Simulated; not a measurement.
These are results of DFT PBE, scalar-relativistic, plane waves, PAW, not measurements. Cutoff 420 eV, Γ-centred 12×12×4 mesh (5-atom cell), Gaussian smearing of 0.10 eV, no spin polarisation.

Energies over the elements count from the elements' standard structures at the same level, with no fitted energy shifts.

Q: Find a candidate trigonal metal with formula Sc2SiI2, with a formation energy near −0.25 eV/atom and a density near 4.28 g/cm³, in a cell of 5 atoms. Its symmetry should be P3m1 (No. 156).

A: Sc2SiI2, space group P3m1 (No. 156). Sc on its first site is surrounded by 6 I at 3.00–3.03 Å; Sc on its second site has 3 Si at 2.62 Å and 3 I at 3.22 Å; Si has 3 Sc at 2.62 Å, 1 I at 2.83 Å and 1 I at 3.28 Å; I on its first site is surrounded by 1 Si at 2.83 Å and 3 Sc at 3.00 Å; 1 more site not described.

```xyz
5
Lattice="4.1138 0.0000 0.0000 -2.0569 3.5626 0.0000 0.0000 0.0000 9.8330" Properties=species:S:1:pos:R:3 pbc="T T T"
Sc    2.0569    1.1875    1.9890
Sc    2.0569    1.1875    6.0520
Si    0.0000    2.3751    7.1529
I     0.0000    2.3751    0.1509
I     0.0000    2.3751    3.8718
```

The volume per atom is 28.82 Å³. The density is 4.28 g/cm³. The formation energy is −0.25 eV/atom. The gap on the 12×12×4 mesh of the 5-atom cell is 0 eV (a metal).

The structure comes from a generated guess, relaxed at this level; another structure or a mixture of phases may lie lower. Other answers may fit too; this one was computed.

These runs have no spin–orbit coupling, which can matter for I. The reference form of I is held partly by dispersion forces, which this level lacks. Symmetry constrained the relaxation, so the result can be a saddle point.

Wall-clock times with 5 atoms in the input, where recorded: PBE single point (2 runs), 13 to 47 s each; PBE cell relaxation (2 runs), 1.7 to 4.2 min each. They ran on one thread of Intel Xeon at 2.5 GHz (Skylake/Cascade Lake). Launch command: `dft run input.yaml --threads 1 --pin off --max-ram 2560MiB --backend cpu --events-out ev --progress --plain --runs-dir out`. Each time covers all that its run computed. The hosts were shared with other jobs. The program was a development build.
